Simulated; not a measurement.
Computed with DFT PBE, scalar-relativistic, plane waves, PAW. All cells share a 420 eV cutoff and Γ-centred k meshes spaced at most about 0.3 Å⁻¹ (about 0.25 or finer for metals, 2π included). No spin polarisation.

Each guess is relaxed in cell and atoms at zero pressure, on a coarse mesh first where it starts far from rest and then on a converged one. The steps can't lower the symmetry of the start, but it can rise. Energies are static (0 K, no zero-point motion).

Two unrelaxed guesses for Li3B:

Guess 1.

```cif
data_structure
_symmetry_space_group_name_H-M 'I4/mmm'
_symmetry_Int_Tables_number 139
_cell_length_a 3.3075
_cell_length_b 3.3075
_cell_length_c 7.0476
_cell_angle_alpha 90.000
_cell_angle_beta 90.000
_cell_angle_gamma 90.000
_cell_volume 77.10
loop_
_atom_site_label
_atom_site_type_symbol
_atom_site_symmetry_multiplicity
_atom_site_Wyckoff_symbol
_atom_site_fract_x
_atom_site_fract_y
_atom_site_fract_z
_atom_site_occupancy
Li1 Li 4 d 0.00000 0.50000 0.25000 1
Li2 Li 2 b 0.50000 0.50000 0.00000 1
B1 B 2 a 0.00000 0.00000 0.00000 1
```

Guess 2.

```cif
data_structure
_symmetry_space_group_name_H-M 'P4/nmm:1'
_symmetry_Int_Tables_number 129
_cell_length_a 5.1788
_cell_length_b 5.1788
_cell_length_c 3.8426
_cell_angle_alpha 90.000
_cell_angle_beta 90.000
_cell_angle_gamma 90.000
_cell_volume 103.06
loop_
_atom_site_label
_atom_site_type_symbol
_atom_site_symmetry_multiplicity
_atom_site_Wyckoff_symbol
_atom_site_fract_x
_atom_site_fract_y
_atom_site_fract_z
_atom_site_occupancy
Li1 Li 4 d 0.25000 0.75000 0.00000 1
Li2 Li 2 c 0.50000 0.00000 0.49400 1
B1 B 2 c 0.50000 0.00000 0.93360 1
```

Question: Where do they end, and which end is lower?

Answer: Guess 1 ends lower, by 0.34 eV/atom. Guess 1: I4/mmm at 9.6 Å³/atom → Fm-3m (BiF3 (D0_3) type) at 11.3 Å³/atom; Guess 2: P4/nmm at 12.9 Å³/atom → Pm-3m (anti-ReO3 type) at 22.1 Å³/atom. Counting Li atoms around B (those within 1.25 times the shortest such distance or 1.15 times the sum of covalent radii; a plus sign parts nearer from farther groups), the end of guess 1 has B 8+6 and the end of guess 2 has B 6. End of guess 1. Conventional cell: a = 5.649 Å. Li on a site of symmetry -43m is surrounded by 4 Li at 2.45 Å, 4 B at 2.45 Å and 6 Li at 2.82 Å; Li on a site of symmetry m-3m is surrounded by 8 Li at 2.45 Å and 6 B at 2.82 Å; B is surrounded by 8 Li at 2.45 Å and 6 Li at 2.82 Å. End of guess 2. Conventional cell: a = 4.452 Å. Li has 2 B at 2.23 Å; around B lie 6 Li at 2.23 Å.

Ends held by symmetry can be saddle points. Neither end is the lowest form computed: that has space group P2_1/m (No. 11) and lies 0.40 eV/atom below the better end. Even the lowest of the cells shown lies +0.36 eV/atom against the elements. Some candidate types were left out of the draw beforehand, so a known form may be missing.
